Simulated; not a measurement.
# CsHg2: forces, levels, charges and fields

Aim: for CsHg2, a structure type of another compound, with these elements put in, find its forces and stress, its levels, and how its atoms share the electrons. The atoms and the cell stay fixed.

Program: an electronic-structure code. Level of theory: DFT, PBE, no spin polarisation, plane waves, PAW. These are calculated values, not measurements.

## (1) The cell

The structure is hexagonal, space group P6_3/mmc (No. 194). The conventional cell has a = 5.160 Å, b = 5.160 Å, c = 8.018 Å, α = 90.00°, β = 90.00°, γ = 120.00°. Around Hg (site symmetry 3m) lie 4 Hg at 3.05 to 3.37 Å and 3 Cs at 3.42 Å. Cs (site symmetry -6m2) is surrounded by 12 Hg at 3.42 to 3.78 Å.

As a file:

```
CELL_PARAMETERS angstrom
2.57980 4.46835 0.00000
-2.57980 4.46835 0.00000
0.00000 0.00000 8.01773
ATOMIC_POSITIONS crystal
Hg 0.33330 0.33340 0.04000
Hg 0.66660 0.66670 0.54000
Hg 0.33330 0.33340 0.46000
Hg 0.66670 0.66670 0.96000
Cs 0.00000 0.00000 0.25000
Cs 0.00000 0.00000 0.75000
```

The run starts from a saved solution of this cell (checkpoint.read), perhaps found on another mesh.

## (2) The calculation

input.yaml reads:

```yaml
crystal:
  lattice:
    - [2.579803, 4.468347, 0.0]
    - [-2.579803, 4.468347, 0.0]
    - [0.0, 0.0, 8.017728]
  atoms:
    - { symbol: Hg, position: [0.3333, 0.3334, 0.04] }
    - { symbol: Hg, position: [0.6666, 0.6667, 0.54] }
    - { symbol: Hg, position: [0.3333, 0.3334, 0.46] }
    - { symbol: Hg, position: [0.6667, 0.6667, 0.96] }
    - { symbol: Cs, position: [0.0, 0.0, 0.25] }
    - { symbol: Cs, position: [0.0, 0.0, 0.75] }
  symmetry: { tolerance: 0.0003 }
kpoints:
  mp_grid: { grid: [8, 8, 4], shift: [0, 0, 0] }
  band_path:
    path:
      - [0.0, 0.0, 0.0]
      - [0.49999984, -1.6e-07, 0.0]
      - [0.66666651, 0.33333317, 0.0]
      - [0.0, 0.0, 0.0]
      - [0.0, 0.0, 0.5]
      - [0.49999984, -1.6e-07, 0.5]
      - [0.66666651, 0.33333317, 0.5]
      - [0.0, 0.0, 0.5]
      - [0.49999984, -1.6e-07, 0.5]
      - [0.49999984, -1.6e-07, 0.0]
      - [0.66666651, 0.33333317, 0.5]
    npoints: 6
magnetization:
  spin_polarized: false
scf:
  occupations: { method: fermi_dirac, width: 0.0245 }
  lower_state_search: "off"
  max_iter: 200
hamiltonian:
  pseudopotentials: { kind: paw }
  xc: pbe
basis:
  ecutwfc: 420
  fft_grid_basis: typed
output:
  forces: true
  stress: true
  eigenvalues: true
  bader: true
  populations: true
  elf: true
  write_potential: true
  volumetric_format: npy
  dos:
    e_range: [-12, 8]
    de: 0.05
    projected: { site_lists: { Cs: [Cs], Hg: [Hg] } }
checkpoint:
  read: saved_state
```

Log:

```text
Warning: the atoms were moved onto the symmetric positions of the space group found under crystal.symmetry.tolerance 3.0e-4 (fractional; no operation is sought that the atoms, as they stand in a round, miss by more than twice it, and no atom is moved by as much as it), and the run uses the moved positions. Before a round's move an operation carried an atom to 5.16e-4 Å from where it should land, the largest such distance. Atom 0 (counting from 0) moved farthest, by 2.98e-4 Å; the longest move in fractions of the cell, of whichever atom, is 0.24 of the tolerance, in 1 round. To run the atoms as typed, lower crystal.symmetry.tolerance until the operations that they miss are no longer found, or set crystal.symmetry.detect: false (a key that needs symmetry detection or time reversal refuses this as the deck is read). The positions used, in the order of the run's atom list: position: [0.33333333333333337, 0.3333333333333333, 0.04]; position: [0.6666666666666666, 0.6666666666666666, 0.54]; position: [0.33333333333333337, 0.3333333333333333, 0.46]; position: [0.6666666666666666, 0.6666666666666666, 0.96]; position: [-2.7755575615628914e-17, 3.4220131069073734e-18, 0.25]; position: [-2.7755575615628914e-17, 3.4220131069073734e-18, 0.75]; The lattice was moved too: crystal.lattice misses the space group found at crystal.symmetry.tolerance 3.0e-4 in a digit that the deck types, which is why this is a warning: making the lattice exact moves one of its numbers by a whole unit of that number's last typed decimal, or more. The operation that it misses by the most changes a squared length by the fraction 1.11e-6. The run uses the lattice that is a stretch of the typed one, with no rotation, onto the one that keeps every operation to a double's rounding (on a very oblique basis the stretch itself rounds by more); the deck's lattice vector that moved farthest moved by 1.66e-6 Å. To run the lattice as typed, set crystal.symmetry.tolerance under 1.11e-6, the least fraction by which an operation that the lattice misses changes a squared length (the same key also sets how far an atom may lie from its image, so lowering it can lose operations that the atoms keep only within it), or set crystal.symmetry.detect: false, as for the atoms. crystal.lattice made exact, in Å and degrees: [[2.5798021716414614, 4.468348434759537, 0.0], [-2.5798021716414614, 4.468348434759537, 0.0], [0.0, 0.0, 8.017728]]. Pasted over the deck's crystal.lattice, beside positions in fractional coordinates, it runs the same cell (given as lengths and angles, that cell in the form's own orientation, a rigid turn of the misfit's size from the one run here, for which a checkpoint.post_process_only pass over this run's state can be refused: where this run relaxes nothing, give such a pass this deck's own crystal.lattice, as typed; behind a relaxation, as crystal.lattice, the state's own cell, identity.cell in its checkpoint.json), and a matrix so pasted ends this notice, except on a very skew basis of the lattice, where the rounding of the pasted numbers themselves can read as a misfit: the cell is then moved again, and that move is told again. The lattice as run is in this notice's lattice.as_run_ang field (Run.prep()["deck_notices"] in Python, the deck_notice line of an events file, deck_notices of dft run --dry-run=json, or deck_notices in record.json in the deck's checkpoint.write directory).
Warning: checkpoint.read: basis.xc_grid differs: saved 1, current 2 (points along each axis for each point of the dense box; where the key is left out runs that use forces, runs that use the stress, dielectric runs by a finite field, finite-displacement phonons, runs of phonons.displacement_patterns under a GGA or a meta-GGA, phonons by method: dfpt, dielectric runs by the response, runs on support functions, runs on PAW files under a meta-GGA or a hybrid on one, runs at kind: all_electron or under a hybrid on a GGA, runs under a text's formulas of a gradient, and runs on PAW files that evaluate rPW86 or Becke's exchange or LYP's correlation can take a finer level, which can go by the root key accuracy; a number is taken as typed: the saved number, typed, holds this deck to the state's level, where the deck is accepted there); the SCF iterates at this deck's level from the saved density; a trajectory continued from that state goes on on another energy surface; basis.xc_grid: 1, typed and accepted, keeps it on the saved one
Warning: RAYON_NUM_THREADS=1 ignored (pool sized by the plan → 1); use --threads N
Engine: dft, x86_64-unknown-linux-gnu
Pseudopotentials: kind: paw
Pseudopotential: Hg, paw, valence charge 20, recommended cutoff 420 eV (normal), Hg.paw
Pseudopotential: Cs, paw, valence charge 9, recommended cutoff 420 eV (normal), Cs.paw
Functional definition: PBE
  parameter kappa = 0.804
  parameter beta = 0.06672455060314922
  exchange = pbe_x(kappa = kappa, mu = beta*pi^2/3)
  correlation = pbe_c(beta = beta)
Crystal: 6 atoms, lattice volume = 184.848 Å³
Basis set: ecut = 420 eV, 3573 PW (Γ), exchange–correlation on 72×72×108 points (8 copies of the dense FFT grid, shifted against one another)
Bands: 59, of which v1, the nominal top of the filled ones, is band 49 counted from 1 (48 counted from 0)
Symmetry: 24 space group operations
Space group: P63/mmc (ITA 194), of the structure as read, at distance tolerance 1.7e-3 Å
k-points: 30 of 256
Non-local potential: Hg, projectors of the file, l = 0: 3, l = 1: 2, l = 2: 2, l = 3: 1
Non-local potential: Cs, projectors of the file, l = 0: 3, l = 1: 2, l = 2: 2, l = 3: 2
PAW form: soft (Blöchl's): semilocal exchange-correlation on the pseudo side does not see the compensation charge
PAW one-centre angular grid: Hg, 590 points (default); XC on 64 Gauss nodes
PAW one-centre angular grid: Cs, 194 points (default); XC on 64 Gauss nodes
Initial density: read from a saved state, or passed on in memory by an earlier SCF of this step, an earlier step, the calling program or the single point that the run made first
Initial wavefunctions: pseudopotential atomic-orbital guess
Functional: x = pbe(κ = 0.804, μ = 0.2195149727645171), c = pbe(β = 0.06672455060314922)
iter 1 solved again at ethr=7.40e-7 eV; its pass at ethr=3.10e-3 eV (dr2=7.25e-4 eV) is discarded
SCF iter   1: F=—  HF=-66595.569274 eV  |F-HF|=—  |Δ(HF+E_count)|=         —  Δρ=4.59e-4  dr2=3.26e-4  ethr=7.40e-7  ⟨swp⟩=3.1  Hψ=11759  notcnv=0
preconditioner: auto → LDOS  [metal: Δε(μ)=0.010 eV  Ē_g=9.990 eV  σ=0.025 eV  W_gap=0.10  n_scr=42 (ndim 8)  ℏωp=21.5 eV  f_vac=0.016  D(μ)=7.99/eV (n_scr^D=66)  β→1.0]
SCF iter   2: F=—  HF=-66595.569520 eV  |F-HF|=—  |Δ(HF+E_count)|=   2.47e-4  Δρ=1.73e-4  dr2=6.30e-5  ethr=3.33e-7  ⟨swp⟩=2.0  Hψ=2761  notcnv=0
SCF iter   3: F=—  HF=-66595.569525 eV  |F-HF|=—  |Δ(HF+E_count)|=   4.71e-6  Δρ=1.07e-4  dr2=2.92e-5  ethr=6.43e-8  ⟨swp⟩=2.0  Hψ=3121  notcnv=0
SCF iter   4: F=—  HF=-66595.569519 eV  |F-HF|=—  |Δ(HF+E_count)|=   5.96e-6  Δρ=2.94e-5  dr2=3.16e-6  ethr=2.98e-8  ⟨swp⟩=2.0  Hψ=2503  notcnv=0
SCF iter   5: F=—  HF=-66595.569519 eV  |F-HF|=—  |Δ(HF+E_count)|=   9.76e-8  Δρ=1.76e-5  dr2=8.35e-7  ethr=3.22e-9  ⟨swp⟩=2.0  Hψ=2698  notcnv=0
SCF iter   6: F=-66595.569519 eV  HF=-66595.569519 eV  |F-HF|=1.95e-8  |Δ(HF+E_count)|=   1.68e-7  Δρ=4.33e-6  dr2=8.34e-8  ethr=1.02e-10  ⟨swp⟩=7.0  Hψ=11483  notcnv=0
SCF 1 converged in 6 iterations: F = -66595.569519 eV  dr2 = 8.34e-8
NSCF: frozen V_eff on 61 k-points
SCF converged after 6 iterations
Free energy (F): -66595.569519 eV
Harris-Foulkes:  -66595.569519 eV  (|F-HF|=1.95e-8)
Internal energy: -66595.554792 eV  (E = F + TS)
E sigma→0 (E₀):  -66595.562155 eV
Entropy (-TS):   -0.014727 eV (-2.455 meV/atom)
Fermi energy:    11.651956 eV
--- Per-component energies (eV) ---
  E_band       = -1858.365355
  E_kinetic    = 2715.220413
  E_local      = -13368.080243  (includes V_loc(G=0)·N_el)
  E_nonlocal   = 347.218479
  E_hartree    = 5786.395769
  E_xc         = -1237.159066
  E_vxc        = -1311.142651  (∫ρ·V_xc dr)
  E_paw        = -49913.391489  (= ΣΔE_a)
  E_vpaw       = -1814.367355  (= ΣTr[D̂ρ^β])
  E_aug_tail   = 0.003671  (compensation charges beyond the density's cutoff)
  E_ewald      = -10925.762324
  E_smearing   = -0.014727  (= −TS)
  E_closure    = -0.000000  (closes the sum)
  Σ components = -66595.569519   (vs F -66595.569519, Δ=0.00e0)
--- Forces (eV/Å), atoms counted from 1 ---
  atom   1  Hg     0.00000000     0.00000000    -0.38240316
  atom   2  Hg     0.00000000     0.00000000    -0.38240316
  atom   3  Hg     0.00000000     0.00000000     0.38240316
  atom   4  Hg    -0.00000000     0.00000000     0.38240316
  atom   5  Cs     0.00000000    -0.00000000     0.00000000
  atom   6  Cs     0.00000000     0.00000000     0.00000000
  max |Σ_I F_I| component: 1.11e-16 eV/Å
--- Stress (GPa, compression-positive) ---
        7.753282       0.000000       0.000000
        0.000000       7.753282       0.000000
        0.000000       0.000000       5.533269
  P = ⅓ Tr σ = 7.0133 GPa (70.133 kbar)
--- Band table (eV; the first three rows and the last of 30) ---
  k-point 0: bands = ["-103.8945", "-103.8945", "-103.8930", "-103.8930", "-52.3501", "-52.3501", "-52.3498", "-52.3498", "-52.3245", "-52.3245", "-52.3243", "-52.3241", "-52.3241", "-52.3226", "-52.3194", "-52.3177", "-10.9975", "-10.8857", "0.9697", "1.8391", "1.8391", "2.0283", "2.0283", "2.4817", "3.6360", "3.7660", "3.7660", "3.8371", "3.8371", "3.9192", "3.9192", "4.0006", "4.0006", "4.0871", "4.2197", "4.3431", "4.4504", "4.4504", "4.5954", "4.5954", "4.6545", "4.6545", "4.7120", "4.7144", "4.7144", "6.7126", "8.7280", "11.7134", "11.7134", "11.7916", "12.0804", "13.4476", "13.8082", "13.8082", "14.1518", "14.1518", "14.9271", "15.2739", "15.2739"]
  k-point 1: bands = ["-103.8945", "-103.8945", "-103.8930", "-103.8930", "-52.3501", "-52.3501", "-52.3498", "-52.3498", "-52.3244", "-52.3244", "-52.3242", "-52.3242", "-52.3241", "-52.3230", "-52.3191", "-52.3179", "-10.9815", "-10.9025", "1.1325", "1.8659", "1.8659", "1.9996", "1.9996", "2.1489", "3.7448", "3.7768", "3.7768", "3.8647", "3.8647", "3.8743", "3.8743", "3.9899", "3.9899", "4.0158", "4.3088", "4.4846", "4.4846", "4.5432", "4.6177", "4.6177", "4.6287", "4.6287", "4.7009", "4.7009", "4.7334", "6.1617", "9.4285", "11.5496", "11.9038", "11.9038", "12.0196", "13.2299", "13.2299", "13.5810", "14.3616", "14.3616", "15.3100", "15.5851", "15.5851"]
  k-point 2: bands = ["-103.8945", "-103.8945", "-103.8930", "-103.8930", "-52.3500", "-52.3500", "-52.3500", "-52.3500", "-52.3243", "-52.3243", "-52.3243", "-52.3243", "-52.3236", "-52.3236", "-52.3184", "-52.3184", "-10.9424", "-10.9424", "1.5755", "1.5755", "1.9317", "1.9317", "1.9317", "1.9317", "3.8129", "3.8129", "3.8129", "3.8129", "3.8917", "3.8917", "3.9311", "3.9311", "3.9311", "3.9311", "4.4647", "4.4647", "4.5617", "4.5617", "4.5617", "4.5617", "4.6632", "4.6632", "4.6632", "4.6632", "5.3318", "5.3318", "10.5740", "10.5740", "12.4441", "12.4441", "12.4441", "12.4441", "12.7652", "12.7652", "14.9552", "14.9552", "14.9552", "14.9552", "16.0877"]
  k-point 29: bands = ["-103.8939", "-103.8939", "-103.8936", "-103.8936", "-52.3521", "-52.3521", "-52.3404", "-52.3404", "-52.3363", "-52.3363", "-52.3222", "-52.3222", "-52.3220", "-52.3220", "-52.3175", "-52.3175", "-10.9257", "-10.9257", "1.6514", "1.6514", "1.7840", "1.7840", "1.7886", "1.7886", "3.5965", "3.5965", "3.7230", "3.7230", "3.7657", "3.7657", "4.0486", "4.0486", "4.1224", "4.1224", "4.2230", "4.2230", "4.4701", "4.4701", "4.5007", "4.5007", "4.7108", "4.7108", "4.9334", "4.9334", "7.1024", "7.1024", "7.6846", "7.6846", "11.5686", "11.5686", "12.3874", "12.3874", "14.0254", "14.0254", "15.9369", "15.9369", "16.0441", "16.0441", "16.8244"]
--- Löwdin populations: 6 sites ---
  site symbol       q [e]
     0     Hg     19.7099
     1     Hg     19.7099
     2     Hg     19.7099
     3     Hg     19.7099
     4     Cs      8.9130
     5     Cs      8.9130
  spilling = 0.013616 (of n_electrons = 98.000000)
--- Bader charges: 6 sites ---
  site symbol  charge [e]  shift [e]
     0     Hg     -0.3128     0.0000
     1     Hg     -0.3128     0.0000
     2     Hg     -0.3128     0.0000
     3     Hg     -0.3128     0.0000
     4     Cs      0.6256     0.0000
     5     Cs      0.6256     0.0000
  estimated error of the sums over rays = 2.9e-4 e
```

Run time: 89 s. Hardware: 1 thread, shared host; peak memory 0.75 GiB.

## (3) Forces on the atoms, stress on the cell

The largest forces, with each atom's nearest neighbour:

```csv
atom,force (eV/Å),nearest,distance (Å),direction
Hg1,0.382,Hg4,3.05,(others are as near)
Hg2,0.382,Hg3,3.05,(others are as near)
Hg3,0.382,Hg2,3.05,(others are as near)
Hg4,0.382,Hg1,3.05,(others are as near)
```

Principal stresses (compression positive): 5.53, 7.75, 7.75 GPa; their mean, the pressure, is 7.01 GPa.

## (4) Bands along the path

Levels near the Fermi level at the path's corners (eV):

```csv
point,band 48,band 49,band 50,band 51,band 52,band 53
Γ,0.06,0.06,0.14,0.43,1.80,2.16
M,-2.85,-0.32,-0.12,0.15,0.88,1.73
K,-4.25,-1.24,0.32,0.32,1.22,3.03
Γ,0.06,0.06,0.14,0.43,1.80,2.16
A,-1.08,0.79,0.79,0.79,0.79,1.11
L,-3.92,0.26,0.26,0.95,0.95,2.48
H,-4.02,-0.09,-0.09,0.68,0.68,2.34
A,-1.08,0.79,0.79,0.79,0.79,1.11
L,-3.92,0.26,0.26,0.95,0.95,2.48
M,-2.85,-0.32,-0.12,0.15,0.88,1.73
H,-4.02,-0.09,-0.09,0.68,0.68,2.34
```

The same bands between the corners:

```
distance (1/Å)  band 50  band 51
          0.00     0.14     0.43
          0.23     0.23     0.94
          0.47     0.02     0.53
          0.70    -0.12     0.15
          0.84    -0.03     0.11
          0.97     0.18     0.42
          1.11     0.32     0.32
          1.38    -0.21     0.57
          1.65     0.20     0.97
          1.92     0.14     0.43
          2.05     0.16     0.24
          2.18     0.40     0.56
          2.31     0.79     0.79
          2.55     0.46     0.65
          2.78     0.38     0.73
          3.02     0.26     0.95
          3.15     0.11     0.90
          3.29    -0.07     0.77
          3.42    -0.09     0.68
          3.69    -0.12     1.00
          3.96     0.23     0.86
          4.23     0.79     0.79
          4.47     0.46     0.65
          4.70     0.38     0.73
          4.94     0.26     0.95
          5.07     0.56     0.59
          5.20     0.18     0.27
          5.33    -0.12     0.15
          5.52    -0.10     0.43
          5.70     0.17     0.62
          5.89    -0.09     0.68
```

## (5) Density of states

States per cell by energy window, from dos.tsv and pdos.tsv (tetrahedra; eV from the Fermi level):

```csv
from,to,total,Cs s,Hg s,Hg d
-8.0,-7.0,30.28,0.09,0.54,28.82
-7.0,-6.0,8.53,0.12,0.20,7.97
-6.0,-5.0,1.41,0.24,0.80,0.16
-5.0,-4.0,2.49,0.13,1.82,0.28
-4.0,-3.0,2.10,0.10,1.67,0.13
-3.0,-2.0,1.08,0.05,0.85,0.04
-2.0,-1.0,0.37,0.02,0.28,0.01
-1.0,0.0,1.87,0.84,0.21,0.01
0.0,1.0,5.54,0.60,0.17,0.02
1.0,2.0,0.95,0.04,0.05,0.00
2.0,3.0,4.01,0.22,0.22,0.02
```

## (6) How the electrons are shared

Gathered by element (positive charge: electrons given up): Löwdin charges also hold the electrons that the projection spills.

```csv
element,atoms,Bader charge (e),Bader volume (Å³),Löwdin charge (e)
Hg,4,-0.31,30.7,+0.29
Cs,2,+0.63,31.0,+0.09
```

The Löwdin projection spills 1.4 % of the electrons and depends on the orbitals chosen; where it disagrees with Bader's partition, neither is an observable.

## (7) Real-space fields

Maps in the plane spanned by b and c at height 0.333 along a (axes of the input's cell), one cell: b runs left to right (16 points from zero), c bottom to top (24 points), 90° apart. These are the smooth PAW fields, not the true ones near the nuclei.

Valence density. Ten steps from '0' (0.02 e/Å³) to '9' (16.90 e/Å³), finer at the low end (step k begins (100^(k/10) - 1)/99 of the way up):
```
0113676531000110
0012333210000100
0000111100000000
0000000000000000
0000000000000110
0000000000000110
0000000000000110
0000000000000000
0000111100000000
0012333210000100
0113676531000110
0125899742100000
0136899852100000
0125898742100000
0013566521000000
0011233210000000
0000111100000000
0000011000000100
0000111100000000
0011233210000000
0013566521000000
0125898742100000
0136899852100000
0125899742100000
```

ELF. Ten even steps from '0' (0.03) to '9' (0.78):
```
1234566543222332
1133444432111221
0013343321000000
0001222210000000
0000011000001111
0000000000001221
0000011000001111
0001222210000000
0013343321000000
1133444432111221
1234566543222332
2235677643222332
1345699653211221
1345677643210000
0234555543100000
0123444332000110
0012222220002331
0001111110013442
0012222220002331
0123444332000110
0234555543100000
1345677643210000
1345699653211221
2235677643222332
```

Atoms within 0.2 Å of the plane, in fractions of b and c: Hg at (0.33, 0.04), Hg at (0.33, 0.46).

At the density minimum on some short contacts:

```csv
contact,length (Å),minimum at (fraction),density (e/Å³),ELF
Hg1–Hg4,3.047,0.50,0.218,0.20
Hg1–Cs5,3.421,0.50,0.113,0.09
Cs5–Cs6,4.009,0.50,0.038,0.02
```

```
fraction  Hg1–Hg4  Hg1–Cs5  Cs5–Cs6
     0.2     5.63     4.17     1.09
     0.3     1.24    0.707    0.382
     0.4    0.351    0.198    0.085
     0.5    0.218    0.113    0.038
     0.6    0.351    0.219    0.085
     0.7     1.24    0.684    0.382
     0.8     5.63     1.15     1.09
```

(Smooth valence density in e/Å³ at fractions of each contact.)

## (8) Outcome

| quantity | value |
| --- | --- |
| largest force | 0.382 eV/Å on Hg |
| pressure | 7.0 GPa |
| formation energy (elements from separate runs) | -0.04 eV/atom |
| character | metal |
| density of states, mean within 0.25 eV of the Fermi level | 4.7 per eV per cell |
| Bader charges | Hg -0.31, Cs +0.63 e |

The cell is metallic; within 0.25 eV of the Fermi level the density of states averages 4.7 per eV per cell. By Bader's partition Cs gives up most (+0.63 e) and Hg takes most (-0.31 e). Hg feels the largest force, 0.38 eV/Å, so the positions are not relaxed. Set against separate runs on the elements (alpha-Hg (rhombohedral), Cs bcc), it forms at -0.04 eV per atom, which says nothing yet of rival compounds.
